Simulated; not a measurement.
The calculation used DFT PBE, scalar-relativistic, plane waves, PAW. Settings: cutoff 420 eV, Γ-centred meshes spaced at most about 0.3 Å⁻¹, and about 0.25 Å⁻¹ or finer for metals (2π included), Gaussian smearing. No spin polarisation.

These are static total energies at zero pressure.

Compare these two cells of GeSe3, each relaxed at this level.

A.

```
CELL_PARAMETERS angstrom
8.44459 0.00000 0.00000
-4.22229 7.31323 0.00000
0.00000 0.00000 9.66563
ATOMIC_POSITIONS crystal
Ge 0.00000 0.00000 0.50000
Ge 0.00000 0.00000 0.00000
Ge 0.66667 0.33333 0.25000
Ge 0.33333 0.66667 0.75000
Se 0.83793 0.67585 0.37306
Se 0.83793 0.16207 0.37306
Se 0.32415 0.16207 0.37306
Se 0.67585 0.83793 0.62694
Se 0.16207 0.83793 0.62694
Se 0.16207 0.32415 0.62694
Se 0.83793 0.67585 0.12693
Se 0.83793 0.16207 0.12693
Se 0.32415 0.16207 0.12693
Se 0.67585 0.83793 0.87306
Se 0.16207 0.83793 0.87306
Se 0.16207 0.32415 0.87306
```

B.

```
CELL_PARAMETERS angstrom
6.03980 0.00000 0.00000
-3.01990 5.23062 0.00000
0.00000 0.00000 5.41461
ATOMIC_POSITIONS crystal
Ge 0.33333 0.66667 0.25000
Ge 0.66667 0.33333 0.75000
Se 0.82239 0.64478 0.25000
Se 0.17761 0.82239 0.75000
Se 0.35522 0.17761 0.25000
Se 0.17761 0.35522 0.75000
Se 0.82239 0.17761 0.25000
Se 0.64478 0.82239 0.75000
```

Question: Which form is favoured at zero pressure, and by what margin per atom?

Answer: A is lower, by 0.32 eV/atom. A has space group P6_3/mmc (No. 194), 37.3 Å³/atom and no gap on its mesh; B has Ge and Se ordered on hcp sites, space group P6_3/mmc (No. 194), 21.4 Å³/atom and no gap. Counting Se atoms around Ge (those within 1.25 times the shortest such distance or 1.15 times the sum of covalent radii; the shortest distance is added where it is long for a bond), A has Ge 6 and B has Ge 12 from 3.0 Å. A holds Se–Se pairs (shortest 2.38 Å); in B the shortest Se–Se distance is 2.82 Å, near bonding range too. The lower one is the more open, so pressure narrows the difference. Even the lower one lies +0.11 eV/atom against the reference forms of the elements (uncorrected), so neither is stable at this level. Both come from invented guesses.

Cells relaxed within their symmetry can be saddle points.
